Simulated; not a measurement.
# Photoemission of C(111) with CH2Cl on 25 % of the top atoms and H on the rest

Aim: core-level components, unfolded bands and work function of C(111) with CH2Cl on 25 % of the top atoms and H on the rest.

Calculated with an electronic-structure code; DFT, PBE, plane-wave PAW, scalar-relativistic; PAW set soft_1.

**1. The structure**

The cell holds 35 atoms: 1 Cl, 9 H and 25 C. Its edges and angles: a = 5.044 Å, b = 5.044 Å, c = 21.808 Å, α = 90.0°, β = 90.0°, γ = 60.0°. It derives from C. How the cell was made: terminated face; group: CH2Cl; share of top atoms: 0.25; rest: H; oxygen in back bonds: 0; lower face: H. Regions: ad, 7 atoms (1 C, 1 Cl and 5 H); L1, 4 atoms (4 C); L2, 4 atoms (4 C); L3, 4 atoms (4 C); mid, 4 atoms (4 C); rest, 12 atoms (8 C and 4 H). Vacuum lies along c.

**2. Relaxing the atoms**

The cut or typed positions aren't at rest, and spectra shift with geometry, so the relaxation comes first. 12 atoms are held to stand for the bulk. A dipole correction cancels the field between unlike faces.

input.yaml reads:

```yaml
crystal:
  lattice:
    - [5.044499777, 0.0, 0.0]
    - [2.5222498885, 4.3686649563, 0.0]
    - [0.0, 0.0, 21.8081889229]
  atoms:
    - { symbol: Cl, position: [7.5904e-05, 0.332708612, 0.679019655] }
    - { symbol: H, position: [0.794347229, 4.5744e-05, 0.668605219] }
    - { symbol: H, position: [0.205607609, 0.79434781, 0.668605219] }
    - { symbol: C, position: [0.0, 0.0, 0.651758336] }
    - { symbol: H, position: [0.5, 0.0, 0.631123885] }
    - { symbol: H, position: [0.0, 0.5, 0.631123885] }
    - { symbol: H, position: [0.5, 0.5, 0.631123885] }
    - { symbol: C, position: [0.0, 0.0, 0.584352464] }
    - { symbol: C, position: [0.5, 0.0, 0.584352464] }
    - { symbol: C, position: [0.0, 0.5, 0.584352464] }
    - { symbol: C, position: [0.5, 0.5, 0.584352464] }
    - { symbol: C, position: [0.833333333, 0.333333333, 0.560744263] }
    - { symbol: C, position: [0.333333333, 0.333333333, 0.560744263] }
    - { symbol: C, position: [0.833333333, 0.833333333, 0.560744263] }
    - { symbol: C, position: [0.333333333, 0.833333333, 0.560744263] }
    - { symbol: C, position: [0.833333333, 0.333333333, 0.48991966] }
    - { symbol: C, position: [0.333333333, 0.333333333, 0.48991966] }
    - { symbol: C, position: [0.833333333, 0.833333333, 0.48991966] }
    - { symbol: C, position: [0.333333333, 0.833333333, 0.48991966] }
    - { symbol: C, position: [0.166666667, 0.166666667, 0.46631146] }
    - { symbol: C, position: [0.666666667, 0.166666667, 0.46631146] }
    - { symbol: C, position: [0.166666667, 0.666666667, 0.46631146] }
    - { symbol: C, position: [0.666666667, 0.666666667, 0.46631146] }
    - { symbol: C, position: [0.166666667, 0.166666667, 0.395486857] }
    - { symbol: C, position: [0.666666667, 0.166666667, 0.395486857] }
    - { symbol: C, position: [0.166666667, 0.666666667, 0.395486857] }
    - { symbol: C, position: [0.666666667, 0.666666667, 0.395486857] }
    - { symbol: C, position: [0.0, 0.0, 0.371878657] }
    - { symbol: C, position: [0.5, 0.0, 0.371878657] }
    - { symbol: C, position: [0.0, 0.5, 0.371878657] }
    - { symbol: C, position: [0.5, 0.5, 0.371878657] }
    - { symbol: H, position: [0.0, 0.0, 0.320980345] }
    - { symbol: H, position: [0.5, 0.0, 0.320980345] }
    - { symbol: H, position: [0.0, 0.5, 0.320980345] }
    - { symbol: H, position: [0.5, 0.5, 0.320980345] }
kpoints:
  mp_grid: { grid: [6, 6, 1] }
scf:
  occupations: { method: fermi_dirac, width: 0.02 }
  n_extra_bands: 25
hamiltonian:
  xc: pbe
  pseudopotentials: { kind: paw, paw: { folder: soft_1 } }
output:
  forces: true
  write_potential: true
  volumetric_format: []
efield:
  axis: 3
  dipole_correction: true
relax:
  f_tol: 0.03
  max_steps: 70
  constraints: [{ sites: [23, 24, 25, 26, 27, 28, 29, 30, 31, 32, 33, 34] }]
```

The run is started by

```sh
$ dft run input.yaml --threads 8 --pin off --max-ram 22528MiB --backend cpu --events-out ev --progress --plain --runs-dir out
```

Numbers of over 12 decimals in the logs are rounded to 6 here.

The log of the run:

```text
scf.n_extra_bands = 25 over 58 filled bands (N_el = 116.0): the run solves 83 bands
Engine: dft, x86_64-unknown-linux-gnu
Pseudopotentials: kind: paw
Pseudopotential: Cl, paw, valence charge 7, recommended cutoff 420 eV (normal), soft_1/Cl.paw
Pseudopotential: H, paw, valence charge 1, recommended cutoff 420 eV (normal), soft_1/H.paw
Pseudopotential: C, paw, valence charge 4, recommended cutoff 420 eV (normal), soft_1/C.paw
Functional definition: PBE
  parameter kappa = 0.804
  parameter beta = 0.066725
  exchange = pbe_x(kappa = kappa, mu = beta*pi^2/3)
  correlation = pbe_c(beta = beta)
Crystal: 35 atoms, lattice volume = 480.603 Å³
Basis set: ecut = 420 eV, 9499 PW (Γ), exchange–correlation on 72×72×300 points (8 copies of the dense FFT grid, shifted against one another)
Bands: 83, of which v1, the nominal top of the filled ones, is band 58 counted from 1 (57 counted from 0)
Symmetry: 1 space group operations
Space group: P1 (ITA 1), of the structure as read, at distance tolerance 7.8e-5 Å
k-points: 20 of 36 (time reversal used)
Non-local potential: Cl, projectors of the file, l = 0: 2, l = 1: 2, l = 2: 1
Non-local potential: H, projectors of the file, l = 0: 2, l = 1: 1
Non-local potential: C, projectors of the file, l = 0: 2, l = 1: 2, l = 2: 1
PAW form: soft (Blöchl's): semilocal exchange-correlation on the pseudo side does not see the compensation charge
PAW one-centre angular grid: Cl, 110 points (default); XC on 64 Gauss nodes
PAW one-centre angular grid: H, 110 points (default); XC on 64 Gauss nodes
PAW one-centre angular grid: C, 110 points (default); XC on 64 Gauss nodes
Initial density: superposition of atomic densities (neutral atoms: chi_scale 0, normalization atom)
Initial wavefunctions: pseudopotential atomic-orbital guess
Functional: x = pbe(κ = 0.804, μ = 0.219515), c = pbe(β = 0.066725)
SCF iter   1: F=—  HF=-7503.619216 eV  |F-HF|=—  |Δ(HF+E_count)|=         —  Δρ=9.25e-2  dr2=3.90e1  ethr=3.10e-3  p=-0.000 e·Å  D=-4.37e-8 V/Å  ΔV_dip=0.00 eV  dr2_dipole=1.70e-2  V_vac-E_F(+/−)=6.43/6.43 eV  ⟨swp⟩=9.5  Hψ=10609  notcnv=0  defer=188
efield: sawtooth ramp at fractional position 0.9500 (placed from the atoms, in the widest stretch of the axis that holds none; the zero of the levels goes with the place), width 0.1000; the density the first Hamiltonian is built on has a dipole p = -0.000 e·Å; the dipole correction subtracts the counter field D = -4.37e-8 V/Å, which shifts the + side's vacuum level by +0.00 eV against the − side's; the planar-averaged density in the ramp window peaks in size at 2.1e-6 e/Å³
preconditioner: auto → Resta (q_TF=auto, 2.153 Å⁻¹)  ε∞=2.2  [insulator: Δε(μ)=3.474 eV  Ē_g=16.365 eV  σ=0.020 eV  W_gap=1.00  n_scr=80 (ndim 8)  ℏωp=18.2 eV  f_vac=0.529  D(μ)=0.00/eV (n_scr^D=0)  ε∞_Penn≈2.2  vacuum switching on, ρ_ref=1.9e-2 e/Å³]
SCF iter   2: F=—  HF=-7492.254759 eV  |F-HF|=—  |Δ(HF+E_count)|=    1.14e1  Δρ=4.36e-2  dr2=6.54e0  ethr=3.10e-3  p=0.033 e·Å  D=1.23e-2 V/Å  ΔV_dip=-0.27 eV  dr2_dipole=3.16e-3  V_vac-E_F(+/−)=3.93/4.20 eV  ⟨swp⟩=7.8  Hψ=4036  notcnv=0  defer=401
SCF iter   3: F=—  HF=-7490.365783 eV  |F-HF|=—  |Δ(HF+E_count)|=    1.89e0  Δρ=8.66e-3  dr2=3.08e-1  ethr=3.10e-3  p=-0.086 e·Å  D=-3.22e-2 V/Å  ΔV_dip=0.70 eV  dr2_dipole=1.04e-3  V_vac-E_F(+/−)=3.37/2.67 eV  ⟨swp⟩=9.3  Hψ=4460  notcnv=0  defer=401
SCF iter   4: F=—  HF=-7490.343365 eV  |F-HF|=—  |Δ(HF+E_count)|=   2.24e-2  Δρ=2.34e-3  dr2=1.53e-2  ethr=2.66e-4  p=-0.073 e·Å  D=-2.76e-2 V/Å  ΔV_dip=0.60 eV  dr2_dipole=2.23e-4  V_vac-E_F(+/−)=3.14/2.54 eV  ⟨swp⟩=7.5  Hψ=3455  notcnv=0  defer=413
SCF iter   5: F=—  HF=-7490.350774 eV  |F-HF|=—  |Δ(HF+E_count)|=   7.41e-3  Δρ=6.14e-4  dr2=1.15e-3  ethr=1.32e-5  p=-0.086 e·Å  D=-3.24e-2 V/Å  ΔV_dip=0.71 eV  dr2_dipole=2.29e-5  V_vac-E_F(+/−)=3.24/2.53 eV  ⟨swp⟩=6.5  Hψ=3391  notcnv=0  defer=406
SCF iter   6: F=—  HF=-7490.351794 eV  |F-HF|=—  |Δ(HF+E_count)|=   1.02e-3  Δρ=1.93e-4  dr2=1.69e-4  ethr=9.90e-7  p=-0.083 e·Å  D=-3.12e-2 V/Å  ΔV_dip=0.68 eV  dr2_dipole=1.65e-5  V_vac-E_F(+/−)=3.23/2.55 eV  ⟨swp⟩=3.4  Hψ=2900  notcnv=0  defer=399
SCF iter   7: F=-7490.351841 eV  HF=-7490.351852 eV  |F-HF|=1.05e-5  |Δ(HF+E_count)|=   5.83e-5  Δρ=5.48e-5  dr2=1.79e-5  ethr=1.94e-8  p=-0.085 e·Å  D=-3.22e-2 V/Å  ΔV_dip=0.70 eV  dr2_dipole=5.48e-6  V_vac-E_F(+/−)=3.24/2.53 eV  ⟨swp⟩=12.0  Hψ=16360  notcnv=0
SCF 1 converged in 7 iterations: F = -7490.351841 eV  dr2 = 1.79e-5
  greatest PAW one-centre occupation: 0.914 electrons in one spin orbital (limit 2), on the Cl atom at site 0 (counted from 0), in its partial waves of l = 0
relax step   1: F+E_penalty+E_count = -7490.35184133 eV  Δ(F+E_penalty+E_count) = +0.000e0 eV  max|allowed force component| = 1.269e1 eV/Å  Δτ_max = 0.0000 Å  (7 SCF iters, dr2 threshold 2.25e-5 eV, accepted)
Initial density: handed on by an earlier stage of this run
Initial wavefunctions: those handed on with the density
iter 1 solved again at ethr=1.29e-4 eV; its pass at ethr=3.10e-3 eV (dr2=1.50e-1 eV) is discarded
SCF iter   1: F=—  HF=-7493.063844 eV  |F-HF|=—  |Δ(HF+E_count)|=         —  Δρ=7.19e-3  dr2=1.51e-1  ethr=1.29e-4  p=-0.085 e·Å  D=-3.22e-2 V/Å  ΔV_dip=0.70 eV  dr2_dipole=1.20e-3  V_vac-E_F(+/−)=3.14/2.44 eV  ⟨swp⟩=4.0  Hψ=9216  notcnv=0  defer=393
efield: sawtooth ramp at fractional position 0.9500 (handed on by an earlier solve), width 0.1000; the density the first Hamiltonian is built on has a dipole p = -0.085 e·Å; the dipole correction subtracts the counter field D = -3.22e-2 V/Å, which shifts the + side's vacuum level by +0.70 eV against the − side's; the planar-averaged density in the ramp window peaks in size at 3.1e-6 e/Å³
preconditioner: auto → Resta (q_TF=auto, 2.153 Å⁻¹)  ε∞=2.4  [insulator: Δε(μ)=2.635 eV  Ē_g=15.227 eV  σ=0.020 eV  W_gap=1.00  n_scr=80 (ndim 8)  ℏωp=18.2 eV  f_vac=0.545  D(μ)=0.00/eV (n_scr^D=0)  ε∞_Penn≈2.4  vacuum switching on, ρ_ref=1.7e-2 e/Å³]
SCF iter   2: F=—  HF=-7493.035937 eV  |F-HF|=—  |Δ(HF+E_count)|=   2.79e-2  Δρ=3.27e-3  dr2=2.43e-2  ethr=1.29e-4  p=-0.068 e·Å  D=-2.54e-2 V/Å  ΔV_dip=0.55 eV  dr2_dipole=4.30e-4  V_vac-E_F(+/−)=3.08/2.52 eV  ⟨swp⟩=4.2  Hψ=2219  notcnv=0  defer=392
SCF iter   3: F=—  HF=-7493.034446 eV  |F-HF|=—  |Δ(HF+E_count)|=   1.49e-3  Δρ=9.53e-4  dr2=2.81e-3  ethr=2.09e-5  p=-0.083 e·Å  D=-3.13e-2 V/Å  ΔV_dip=0.68 eV  dr2_dipole=3.56e-4  V_vac-E_F(+/−)=3.12/2.43 eV  ⟨swp⟩=4.5  Hψ=2898  notcnv=0  defer=398
[...]
SCF iter   4: F=—  HF=-7494.980744 eV  |F-HF|=—  |Δ(HF+E_count)|=   1.70e-4  Δρ=1.38e-5  dr2=1.23e-6  ethr=5.81e-9  p=-0.141 e·Å  D=-5.33e-2 V/Å  ΔV_dip=1.16 eV  dr2_dipole=3.91e-7  V_vac-E_F(+/−)=3.41/2.25 eV  ⟨swp⟩=2.9  Hψ=2487  notcnv=0  defer=403
SCF iter   5: F=-7494.980744 eV  HF=-7494.980744 eV  |F-HF|=1.26e-8  |Δ(HF+E_count)|=   8.56e-8  Δρ=3.91e-6  dr2=5.69e-8  ethr=8.62e-11  p=-0.141 e·Å  D=-5.32e-2 V/Å  ΔV_dip=1.16 eV  dr2_dipole=4.61e-10  V_vac-E_F(+/−)=3.41/2.25 eV  ⟨swp⟩=9.2  Hψ=12974  notcnv=0
SCF 12 converged in 5 iterations: F = -7494.980744 eV  dr2 = 5.69e-8
relax step  12: F+E_penalty+E_count = -7494.98074436 eV  Δ(F+E_penalty+E_count) = -3.700e-4 eV  max|allowed force component| = 1.437e-2 eV/Å  Δτ_max = 0.0237 Å  (5 SCF iters, accepted)
NSCF: frozen V_eff on 20 k-points
the band table was solved once a step of the walk had ended and its energy, with any forces and stress, was formed, with the checks that follow a solve (12892 applications of the Hamiltonian). They found nothing against the state; the energy, forces and stress were not computed again (output.eigenvalues in the input reference)
WARN: The output density's exchange-correlation potential varies sharply where the density is thin. Do not read a vacuum level from v_tot or v_xc, or from such a field of the output density. On a cell that repeats whose density bears no net charge and no dipole along the vacuum's axis use v_es (v_loc + v_h of the components); under efield.dipole_correction with no amplitude use v_es + v_field, which holds any externa [...]
SCF converged after 5 iterations
Free energy (F): -7494.980744 eV
Harris-Foulkes:  -7494.980744 eV  (|F-HF|=1.26e-8)
Internal energy: -7494.980744 eV  (E = F + TS)
E sigma→0 (E₀):  -7494.980744 eV
Fermi energy:    3.047894 eV
Dipole field:    D = -0.053184 V/Å  (p = -0.141256 e·Å, saw-weighted, corrected)
Work function:   Φ+ = 3.4090 eV   Φ− = 2.2491 eV
Levels:          The Fermi level and band energies are counted from a zero that moves with the ramp; work functions are not
--- Per-component energies (eV) ---
  E_band       = -776.083721
  E_kinetic    = 2518.196344
  E_local      = -82808.990791  (includes V_loc(G=0)·N_el)
  E_nonlocal   = 610.967651
  E_hartree    = 40398.371042
  E_xc         = -1378.887176
  E_vxc        = -1690.512050  (∫ρ·V_xc dr)
  E_paw        = -3164.049498  (= ΣΔE_a)
  E_vpaw       = -202.546346  (= ΣTr[D̂ρ^β])
  E_aug_tail   = -0.009169  (compensation charges beyond the density's cutoff)
  E_efield     = 0.003756  (sawtooth field / dipole correction)
  E_vefield    = 0.089565  (∫n·V_field dr)
  E_ewald      = 36329.417097
  E_smearing   = -0.000000  (= −TS)
  E_closure    = -0.000000  (closes the sum)
  Σ components = -7494.980744   (vs F -7494.980744, Δ=0.00e0)
--- Forces (eV/Å), atoms counted from 1 ---
  atom   1  Cl    -0.00188034    -0.00412344    -0.00528445
  atom   2  H      0.00329431     0.00332760     0.00118928
  atom   3  H      0.00060862     0.00589236     0.00066354
  atom   4  C     -0.00044177    -0.01436764    -0.00336003
  atom   5  H      0.00036169    -0.00093358    -0.00167504
  atom   6  H      0.00260951     0.00313430     0.00474825
  atom   7  H     -0.00262018     0.00289927     0.00484621
  atom   8  C     -0.00003431    -0.00318582     0.00226004
  atom   9  C     -0.00020642     0.00027099     0.00044918
  atom  10  C     -0.00107471    -0.00142763    -0.00212304
  atom  11  C      0.00008419    -0.00029488    -0.00245533
  atom  12  C      0.00038650     0.00272929     0.00012413
  atom  13  C     -0.00006443    -0.00023975     0.00034024
  atom  14  C     -0.00158708     0.00254248     0.00102389
  atom  15  C      0.00073586     0.00292972     0.00049273
  atom  16  C      0.00147671     0.00100038     0.00008466
  atom  17  C     -0.00011532     0.00119475     0.00018948
  atom  18  C      0.00108113    -0.00110293    -0.00050595
  atom  19  C     -0.00020624     0.00111119    -0.00008216
  atom  20  C     -0.00055349     0.00009163    -0.00065086
  atom  21  C     -0.00088701     0.00002231     0.00147033
  atom  22  C      0.00144171    -0.00062799    -0.00149354
  atom  23  C     -0.00044828    -0.00015258     0.00001198
  atom  24  C     -0.05863457    -0.03607585    -0.95374581
  atom  25  C      0.05862573    -0.03485393    -0.95595525
  atom  26  C     -0.00114318     0.06877736    -0.92233048
  atom  27  C     -0.00068092     0.00272682    -0.72369726
  atom  28  C      0.00007366     0.00049727     0.71706006
  atom  29  C     -0.00008531    -0.00037426     0.79740500
  atom  30  C      0.00028825    -0.00065344     0.80272832
  atom  31  C     -0.00027647    -0.00059450     0.80247113
  atom  32  H     -0.00001747    -0.00072175     0.10437406
  atom  33  H      0.00002442    -0.00332898     0.11026619
  atom  34  H     -0.00238300     0.00187709     0.11058313
  atom  35  H      0.00219892     0.00201039     0.11059871
  max |Σ_I F_I| component: 4.93e-5 eV/Å
--- Band table (eV; the first three rows and the last of 20) ---
  k-point 0: bands = [... 54 lower, 0.5216, 0.5384, 1.5785, 1.5883, 4.4980, 4.8328, 5.5476, 6.0541, ... 21 higher]
  k-point 1: bands = [... 54 lower, 0.2288, 0.3639, 0.8686, 1.3290, 4.6578, 4.7811, 5.7566, 6.2429, ... 21 higher]
  k-point 2: bands = [... 54 lower, -0.7391, -0.4971, 0.1710, 0.6751, 4.7637, 5.1456, 6.0348, 6.6192, ... 21 higher]
  k-point 19: bands = [... 54 lower, -0.3085, -0.2051, -0.1106, -0.0930, 4.8751, 5.8948, 5.9027, 6.7417, ... 21 higher]
--- Relaxed structure (12 steps of the walk, 12 accepted, 0 SCFs on fresh bases) ---
  F+E_penalty+E_count = -7494.98074436 eV   max|allowed force component| = 1.437e-2 eV/Å
  atoms:
    - { symbol: Cl, position: [-0.140491, 0.286150, 0.714190] }
    - { symbol: H, position: [0.902884, -0.157109, 0.674612] }
    - { symbol: H, position: [0.252346, 0.837501, 0.674724] }
    - { symbol: C, position: [0.015216, -0.031836, 0.659441] }
    - { symbol: H, position: [0.495800, 0.00767704, 0.633715] }
    - { symbol: H, position: [0.00848274, 0.492103, 0.632898] }
    - { symbol: H, position: [0.499867, 0.491743, 0.632918] }
    - { symbol: C, position: [-0.000961198, 0.00191538, 0.587074] }
    - { symbol: C, position: [0.499394, 0.00104581, 0.583125] }
    - { symbol: C, position: [0.001517, 0.499398, 0.582718] }
    - { symbol: C, position: [0.499202, 0.499287, 0.582729] }
    - { symbol: C, position: [0.833431, 0.333180, 0.561548] }
    - { symbol: C, position: [0.333406, 0.333182, 0.559868] }
    - { symbol: C, position: [0.833319, 0.834072, 0.561553] }
    - { symbol: C, position: [0.332572, 0.834005, 0.561563] }
    - { symbol: C, position: [0.834225, 0.331539, 0.490167] }
    - { symbol: C, position: [0.333484, 0.333027, 0.489444] }
    - { symbol: C, position: [0.833904, 0.834398, 0.490191] }
    - { symbol: C, position: [0.331671, 0.834341, 0.490194] }
    - { symbol: C, position: [0.166542, 0.166500, 0.466222] }
    - { symbol: C, position: [0.666939, 0.166522, 0.466216] }
    - { symbol: C, position: [0.166505, 0.666937, 0.466305] }
    - { symbol: C, position: [0.666663, 0.666643, 0.466837] }
    - { symbol: C, position: [0.166667, 0.166667, 0.395486857] }
    - { symbol: C, position: [0.666667, 0.166667, 0.395486857] }
    - { symbol: C, position: [0.166666667, 0.666667, 0.395486857] }
    - { symbol: C, position: [0.666667, 0.666667, 0.395486857] }
    - { symbol: C, position: [0.0, 0.0, 0.371879] }
    - { symbol: C, position: [0.5, 0.0, 0.371879] }
    - { symbol: C, position: [-5.551115123125783e-17, 0.500000, 0.371879] }
    - { symbol: C, position: [0.500000, 0.500000, 0.371879] }
    - { symbol: H, position: [0.0, 0.0, 0.320980345] }
    - { symbol: H, position: [0.5, 0.0, 0.320980345] }
    - { symbol: H, position: [-5.551115123125783e-17, 0.500000, 0.320980345] }
    - { symbol: H, position: [0.500000, 0.500000, 0.320980345] }
```

Run time: 83 s. Hardware: 8 threads of Intel Xeon at 2.80GHz (Skylake/Cascade Lake), shared host; peak memory 2 GiB.

Step by step:

| step | energy less that of the first step (eV) | largest force component (eV/Å) |
| --- | --- | --- |
| 1 | 0.0000 | 12.6898 |
| 2 | -2.6826 | 6.6333 |
| 3 | -3.8462 | 3.0752 |
| 4 | -4.3474 | 1.1158 |
| 5 | -4.5315 | 0.5126 |
| 6 | -4.5882 | 0.2835 |
| 7 | -4.5963 | 0.2446 |
| 8 | -4.6046 | 0.1449 |
| 9 | -4.6128 | 0.1715 |
| 10 | -4.6264 | 0.0619 |
| 11 | -4.6285 | 0.0434 |
| 12 | -4.6289 | 0.0144 |

The atoms that moved most (Å):

| atom | dx | dy | dz | length |
| --- | --- | --- | --- | --- |
| Cl1 | -0.827 | -0.203 | 0.767 | 1.146 |
| H2 | 0.151 | -0.687 | 0.131 | 0.715 |
| H3 | 0.345 | 0.189 | 0.133 | 0.415 |
| C4 | -0.004 | -0.139 | 0.168 | 0.218 |
| H5 | -0.002 | 0.034 | 0.057 | 0.066 |
| C8 | 0.000 | 0.008 | 0.059 | 0.060 |
| H7 | -0.021 | -0.036 | 0.039 | 0.057 |
| H6 | 0.023 | -0.035 | 0.039 | 0.057 |

Numbers from this step:

```yaml
free_energy: -7494.9807 eV
fermi_energy: 3.048 eV
symmetry_operations: 1
gap_on_the_k_mesh: 2.910 eV
ionisation_potential_upper_face: 4.868 eV
upper_vacuum_level_less_the_lowest_empty_level_kohn_sham_affinity: 1.959 eV
ionisation_potential_lower_face: 3.709 eV
```

The relaxation ends 132 meV an atom lower, with a largest force component of 0.014 eV/Å on the free atoms.

[end of part 1 of 3]

[Logs are printed without paths, hosts, clocks, repeated set-up lines and the standing remarks that a program may print on its own settings, such as how far it seeks lower states.]

[Hosts, paths, dates, database ids (printed as entryN), source tags and the programs' standing remarks are cut or masked in the printed files.]

[Maps of the electrostatic potential energy from the program leave out the sawtooth potential of an applied field or a dipole correction, so their vacuum need not be flat; work functions include it.]
